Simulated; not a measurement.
Computed with DFT PBE, scalar-relativistic, plane waves, PAW. Cutoff 420 eV, Γ-centred meshes of about 0.25 Å⁻¹ or finer for metals and 0.3 Å⁻¹ for insulators (2π included), Gaussian smearing. No spin polarisation.

These are static total energies at zero pressure.

Two relaxed structures of Ti3C:

1.

```
Ti C
1.0
     5.27095    0.00000    0.00000
    -2.63547    4.56477    0.00000
     0.00000    0.00000    4.86048
Ti C
6 2
Direct
  0.65775 0.00000 0.25499
  0.00000 0.65775 0.25499
  0.34225 0.34225 0.25499
  0.00000 0.34225 0.74501
  0.34225 0.00000 0.74501
  0.65775 0.65775 0.74501
  0.33333 0.66667 0.50000
  0.66667 0.33333 0.50000
```

2.

```
Ti C
1.0
     2.66344   -4.53645    0.00000
     2.66344    4.53645    0.00000
    -1.90461    0.00000    4.83849
Ti C
6 2
Direct
  0.24171 0.24171 0.25393
  0.75829 0.75829 0.74607
  0.58529 0.92717 0.24007
  0.07283 0.41471 0.75993
  0.41471 0.07283 0.75993
  0.92717 0.58529 0.24007
  0.83381 0.16619 0.00000
  0.16619 0.83381 0.00000
```

Task: Which would you expect to be lower, and how large is the difference?

Result: Cell 2 is lower, by 10 meV/atom. Cell 1 has space group P-31m (No. 162), 14.6 Å³/atom and no gap on its mesh; cell 2 has space group C2/m (No. 12), 14.6 Å³/atom and no gap. In cell 1, Ti is surrounded by 2 C at 2.10 Å and 12 Ti at 2.90–3.12 Å; C is surrounded by 6 Ti at 2.10 Å. In cell 2, Ti on a site of symmetry m is surrounded by 2 C at 2.10 Å and 12 Ti at 2.94–3.17 Å; Ti on a site of symmetry 1 is surrounded by 2 C at 2.09–2.11 Å and 12 Ti at 2.86–3.17 Å; around C lie 6 Ti at 2.09–2.11 Å. Both come from trial cells of a structure search, whose lowest cell (P-3m1, 14.4 Å³/atom) lies 28 meV/atom below the lower of the two.

For metals, differences of a few meV/atom aren't resolved. Trial moments fell under 0.15 μB along the way in P-31m and C2/m; another start might hold them. Cells relaxed within their symmetry can be saddle points. Some candidate types were left out of the draw beforehand, so a known form may be missing.

Wall-clock times, where recorded: PBE single point (2 runs, 8 atoms), 39 s each; PBE cell relaxation (3 runs, 4 to 8 atoms), 26 s to 4.5 min each. They ran on one thread of Intel Xeon at 2.7 GHz. Launch command: `dft run input.yaml --threads 1 --pin off --max-ram 2560MiB --backend cpu --events-out ev --progress --plain --runs-dir out`. The times give a sense of scale, and aren't a controlled comparison. The hosts were shared, so the times are rough. The program was a development build.
